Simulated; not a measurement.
The elements of this relaxed trial crystal are hidden behind letters.

```
lattice vectors (Å)
   3.2234    0.0000    0.0000
  -1.6117    2.7915    0.0000
   0.0000    0.0000   13.2918
fractional positions
X 0.0000 0.0000 0.0000
Z 0.3333 0.6667 0.8007
Z 0.3333 0.6667 0.3945
Z 0.6667 0.3333 0.1993
Z 0.6667 0.3333 0.6055
Q 0.0000 0.0000 0.5000
Q 0.0000 0.0000 0.2903
Q 0.0000 0.0000 0.7097
```

All numbers below come from an electronic-structure code, DFT PBE, scalar-relativistic, plane waves, PAW. Plane waves to 420 eV, a 12×12×4 mesh through Γ for the 8-atom cell and 0.10 eV Gaussian smearing; no spin polarisation.

* Space group: P-3m1 (No. 164)
* Conventional cell: a = 3.223 Å, c = 13.292 Å
* Volume per atom: 14.95 Å³
* Density: 5.75 g/cm³
* Formation energy: −1.19 eV/atom
* Gap on the 12×12×4 mesh of the 8-atom cell: 0 eV (a metal)

Energies are uncorrected and count from the elements' standard states at the same level.

Question: X is an s-block element of period 2, Z is a d-block element of period 5 and Q is a p-block element of period 2. Which elements are they?

Answer: X = Li, Z = Zr, Q = N, so the formula is LiZr4N3. Density times volume gives a mean mass of 5.75 × 14.95/1.6605 = 51.8 u per atom, and this set has 51.7 u. Li is surrounded by 6 Li at 3.22 Å and 6 Zr at 3.24 Å; Zr on its first site has 3 N at 2.22 Å, 9 Zr at 3.19–3.22 Å and 3 Li at 3.24 Å; around N on a site of symmetry -3m lie 6 Zr at 2.33 Å; 2 more sites not described. Other sets within the hints have nearly the same mass, so mass alone doesn't settle it; this one was computed.

A later test with randomly moved atoms came back to the same energy, though modes that don't fit the test's cell weren't probed. Another cell of the same search, in R-3m, lies 56 meV/atom lower, so this cell isn't the stable form at this level.

Wall times with 8 atoms in the input, where recorded: PBE single point, 9.7 s; PBE cell relaxation (3 runs), 28 s to 2.7 min each. They ran on one thread of Intel Xeon 6975P-C (Granite Rapids). Launch command: `dft run input.yaml --threads 1 --pin off --max-ram 2560MiB --backend cpu --events-out ev --progress --plain --runs-dir out`. The times give a sense of scale, and aren't a controlled comparison. The hosts were shared, and the program was a development build.
